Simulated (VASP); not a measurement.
# C: MP2 energy, by NBANDSHIGH

C, Fd-3m (no. 227), 2 atoms in the cell. HF, MP2; PAW potentials C_GW (PBE set).

| NBANDSHIGH | MP2 correlation energy (eV) | Exchange part of the second-order energy (eV) | Total energy in Hartree-Fock (eV) | Total energy in MP2 (eV) | Time (s) |
|---|---|---|---|---|---|
| 8 | -2.882 | 1.681 | -1.715 | -4.597 | 7.4 |
| 16 | -4.523 | 2.792 | -1.715 | -6.238 | 7.3 |
| 28 | -5.628 | 3.409 | -1.715 | -7.343 | 7.6 |
| 44 | -6.174 | 3.743 | -1.715 | -7.889 | 7.6 |
| 64 | -6.462 | 3.885 | -1.715 | -8.177 | 7.3 |
| 100 | -6.677 | 3.975 | -1.715 | -8.392 | 7.4 |

Limits: the cutoff lies under the usual one of these potentials, so the numbers hold a basis-set error; the plane-wave cutoff lies under the usual one for these potentials, so absolute numbers hold a basis-set error; the primitive cell is sampled at Gamma alone, so every total energy is off by electronvolts; only differences at like settings carry meaning.

## Input of the first row

INCAR.step1:
```
ISMEAR = 0
SIGMA = 0.001
EDIFF = 1E-6
PREC = Accurate
LASPH = T
LREAL = F
LCHARG = F
ISYM = -1
ENCUT = 400
GGA = PE
LWAVE = T
ALGO = Normal
```

INCAR.step2:
```
ISMEAR = 0
SIGMA = 0.001
EDIFF = 1E-7
PREC = Accurate
LASPH = T
LREAL = F
LCHARG = F
ISYM = -1
ENCUT = 400
GGA = PE
LHFCALC = T
AEXX = 1.0
ALDAC = 0.0
AGGAC = 0.0
HFRCUT = -1
PRECFOCK = Fast
ALGO = All
LWAVE = T
```

INCAR.step3, as INCAR.step2 but for:
```
- EDIFF = 1E-7
- ALGO = All
+ EDIFF = 1E-8
+ ALGO = Exact
+ NELM = 1
+ NBANDS = 181
```

INCAR.step4, as INCAR.step3 but for:
```
- EDIFF = 1E-8
- ALGO = Exact
- NELM = 1
- NBANDS = 181
+ ALGO = MP2NO
+ LAPPROX = T
+ NBANDS = 184
```

INCAR.step5, as INCAR.step4 but for:
```
- ALGO = MP2NO
- LAPPROX = T
- NBANDS = 184
+ ALGO = Subrot
+ NELM = 1
+ NBANDS = 8
+ NBANDSHIGH = 8
```

INCAR.step6, as INCAR.step5 but for:
```
- HFRCUT = -1
- LWAVE = T
- ALGO = Subrot
- NELM = 1
+ LWAVE = F
+ ALGO = MP2
+ LMAXFOCKAE = 4
```

KPOINTS:
```
k-points
0
Gamma
  1 1 1
```

POSCAR:
```
C
1.0
    0.0000000000      1.7833700000      1.7833700000
    1.7833700000      0.0000000000      1.7833700000
    1.7833700000      1.7833700000      0.0000000000
C
2
Direct
    0.7500000000      0.7500000000      0.7500000000
    0.5000000000      0.5000000000      0.5000000000
```

Commands (each step's output is kept before the next begins):
```
cat potpaw_PBE.64/C_GW/POTCAR > POTCAR
cp INCAR.step1 INCAR
mpirun -np 8 vasp_std > vasp.out
cp INCAR.step2 INCAR
mpirun -np 8 vasp_std > vasp.out
cp INCAR.step3 INCAR
mpirun -np 8 vasp_std > vasp.out
cp INCAR.step4 INCAR
mpirun -np 8 vasp_std > vasp.out
cp WAVECAR.FNO WAVECAR
cp INCAR.step5 INCAR
mpirun -np 8 vasp_std > vasp.out
cp INCAR.step6 INCAR
mpirun -np 8 vasp_std > vasp.out
```

Changes of the last row against the first:
```
(steps 5 and 6)
- NBANDS = 8
- NBANDSHIGH = 8
+ NBANDS = 100
+ NBANDSHIGH = 100
```

VASP 6.6.1 took 7.4 s on 8 cores (Intel Xeon Platinum 8488C (Sapphire Rapids)), a shared host.
